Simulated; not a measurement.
# Ga2PN (ordering on zincblende) by several functionals

All numbers come from an electronic-structure code. Non-magnetic throughout. Whether this structure exists isn't addressed.

The cell is Ga2PN as one 8-atom ordering (R3m) on the zincblende lattice; cell and atoms were relaxed with r2SCAN. N has 4 Ga at 1.95–2.11 Å; N has 4 Ga at 1.94–2.11 Å; P has 4 Ga at 2.25–2.34 Å; P has 4 Ga at 2.25–2.32 Å; Ga has 4 N at 1.94–2.11 Å; Ga has 3 N at 2.11 Å and 1 P at 2.34 Å; Ga has 4 P at 2.25–2.32 Å; Ga has 1 N at 1.95 Å and 3 P at 2.25 Å.

Space group R3m:H (No. 160). a = 3.524 Å, b = 3.524 Å, c = 34.768 Å, α = 90.00°, β = 90.00°, γ = 120.00°
```csv
atom,site,symmetry,x,y,z
N,3a,3m,0.0000,0.0000,0.0054
N,3a,3m,0.6667,0.3333,0.0771
P,3a,3m,0.3333,0.6667,0.1607
P,3a,3m,0.0000,0.0000,0.2548
Ga,3a,3m,0.6667,0.3333,0.0213
Ga,3a,3m,0.3333,0.6667,0.0933
Ga,3a,3m,0.0000,0.0000,0.1881
Ga,3a,3m,0.6667,0.3333,0.2827
```

Relaxed lattice by functional, symmetry kept:
```
functional  k mesh  a (Å)   c (Å)  volume (Å³/atom)
       PBE   8×8×8  3.562  35.196             16.11
    r2SCAN   8×8×8  3.524  34.768             15.58
```

Gaps on the r2SCAN cell, each the least over its mesh and the special points:

| level | k mesh | gap (eV) | kind | edges | least direct gap (eV) | rough cost |
| --- | --- | --- | --- | --- | --- | --- |
| PBE | 8×8×8 | none (overlap 0.23) | – | – | – | 60 core-seconds |
| PBE+SOC | 8×8×8 | none (overlap 0.20) | – | – | – | 6 core-minutes |
| r2SCAN | 8×8×8 | none (overlap 0.09) | – | – | – | 110 core-seconds |

All runs use a smearing of 0.02 eV.
Wave cutoffs: 420 eV, 500 eV (r2SCAN).
Points off the special ones are mesh points or PBE's searched band edges, reused at the other levels.
Costs come from shared machines and give only the order; PBE's includes the band path. The runs had 4 threads of Arm Neoverse V2, with other jobs on the host.

With r2SCAN the bands overlap by 0.09 eV (counted from 1, band 36 peaks at Γ and band 37 bottoms out at F–Γ (0.80 of the way from F)): no gap. PBE+SOC gives no gap: the lowest nominally empty band dips 0.20 eV below the top of the last filled one (its bottom at F–Γ (0.80 of the way from F), the top at Γ), so the cell is a metal or semimetal at this level.

No level opens a gap, but no hybrid is among them, and semilocal functionals can close a real gap.

Only the levels marked +SOC include spin-orbit coupling.
